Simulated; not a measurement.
Relaxing lead (simple cubic)

Theory: DFT, RPBE, plane waves (420 eV) with PAW, scalar-relativistic. The PAW files were generated under PBE, with cores re-solved for the functional.

k-point mesh 10×10×10, Fermi-Dirac smearing 0.1 eV, no spin polarisation. Cell and atoms relax.

Starting structure:

```yaml
crystal:
  lattice:
    - [3.1996586799, 0.0, 0.0]
    - [0.0, 3.1996586799, 0.0]
    - [0.0, 0.0, 3.1996586799]
  atoms:
    - { symbol: Pb, position: [0.0, 0.0, 0.0] }
hamiltonian:
  xc: rpbe
  pseudopotentials:
    kind: paw
    paw:
      Pb: "pseudopotentials/Pb.paw"
basis:
  ecutwfc: 420
  fft_grid_basis: typed
kpoints:
  mp_grid: { grid: [10, 10, 10], shift: [0, 0, 0] }
magnetization:
  spin_polarized: false
scf:
  occupations: { method: fermi_dirac, width: 0.1 }
relax:
  max_steps: 60
  f_tol: 0.01
  cell: {}
```

The pressure at the start is 3.4 GPa. By how much does the volume change?

From 32.76 to 35.83 Å³ per atom, 9.4 %. The final cell has a = 3.297 Å.

How much energy does the relaxation gain?

29.7 meV per atom.

Path of the relaxation (the plane waves are chosen anew near the end, which can shift the energy a little):

```json
{"step": "0", "E − E(final) (meV/atom)": "29.69", "V (Å³/atom)": "32.758", "P (GPa)": "3.39", "max force (eV/Å)": "0.000"}
{"step": "1", "E − E(final) (meV/atom)": "0.32", "V (Å³/atom)": "35.830", "P (GPa)": "0.00", "max force (eV/Å)": "0.000"}
{"step": "2", "E − E(final) (meV/atom)": "0.00", "V (Å³/atom)": "35.830", "P (GPa)": "-0.01", "max force (eV/Å)": "0.000"}
```

Timing: the RPBE relaxation behind this took 2.6 s on 2 threads of Arm Neoverse V1. The host was shared with other jobs. The program was a development build.
